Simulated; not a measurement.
# LaSe under several functionals and dispersion corrections (calculated)

Starting cell:

```cif
data_structure
_symmetry_space_group_name_H-M 'Fm-3m'
_symmetry_Int_Tables_number 225
_cell_length_a 6.0480
_cell_length_b 6.0480
_cell_length_c 6.0480
_cell_angle_alpha 90.000
_cell_angle_beta 90.000
_cell_angle_gamma 90.000
_cell_volume 221.23
loop_
_atom_site_label
_atom_site_type_symbol
_atom_site_symmetry_multiplicity
_atom_site_Wyckoff_symbol
_atom_site_fract_x
_atom_site_fract_y
_atom_site_fract_z
_atom_site_occupancy
La1 La 4 b 0.50000 0.00000 0.00000 1
Se1 Se 4 a 0.00000 0.00000 0.00000 1
```

Plane waves and PAW, scalar-relativistic (no spin–orbit coupling), 6×6×6 k-mesh. No spin polarisation. In the setting of the table the starting cell (space group Fm-3m) has 4.277 × 4.277 × 4.277 Å, angles 60.0 / 60.0 / 60.0°. Each functional was followed to zero pressure by scaling the cell, shape and atoms held, then fitted over four more volumes within ±4 % of it.

(1) What cell, stiffness and gap does each give?

Answers

(1) 
```tsv
functional	V0 (Å³/atom)	cell	B0 (GPa)	B′ from the pressures	gap on the mesh	cutoff (eV)
PBE + D4	27.56	4.271 × 4.271 × 4.271 Å, angles 60.0 / 60.0 / 60.0°	74	4.6	zero (metallic on this mesh)	420
r2SCAN + rVV10	28.07	4.298 × 4.298 × 4.298 Å, angles 60.0 / 60.0 / 60.0°	76	4.5	zero (metallic on this mesh)	500
BLYP + D3(BJ)	27.62	4.275 × 4.275 × 4.275 Å, angles 60.0 / 60.0 / 60.0°	74	4.6	zero (metallic on this mesh)	420
PBE + D3(BJ)	27.44	4.265 × 4.265 × 4.265 Å, angles 60.0 / 60.0 / 60.0°	75	4.6	zero (metallic on this mesh)	420
revPBE	28.96	4.343 × 4.343 × 4.343 Å, angles 60.0 / 60.0 / 60.0°	64	4.6	zero (metallic on this mesh)	420
```

The volumes span 5.5 %, from PBE + D3(BJ) to revPBE. The stiffness doesn't follow the volume steadily: stiffest r2SCAN + rVV10 (76 GPa at 28.07 Å³/atom), softest revPBE (64 GPa at 28.96 Å³/atom), yet r2SCAN + rVV10 is stiffer than BLYP + D3(BJ) in a larger cell (76 against 74 GPa).

Points behind the fit for PBE + D3(BJ):

```tsv
V (Å³/atom)	E − Emin (meV/atom)	P (GPa)
26.341	11.05	3.37
26.890	2.64	1.59
27.439	0.00	0.00
27.987	2.50	-1.42
28.536	9.61	-2.69
```

Timing: 30 of the runs behind this (inputs of 2 atoms) needed 0.36 to 1.5 s of wall time each (median 0.43 s), on 4 threads of Intel Xeon Platinum 8488C (Sapphire Rapids). Launch command: `dft run input.yaml --threads 4 --pin off --max-ram 6144MiB --backend cpu --events-out ev --progress --plain --runs-dir out`. The hosts were shared, and the program was a development build.
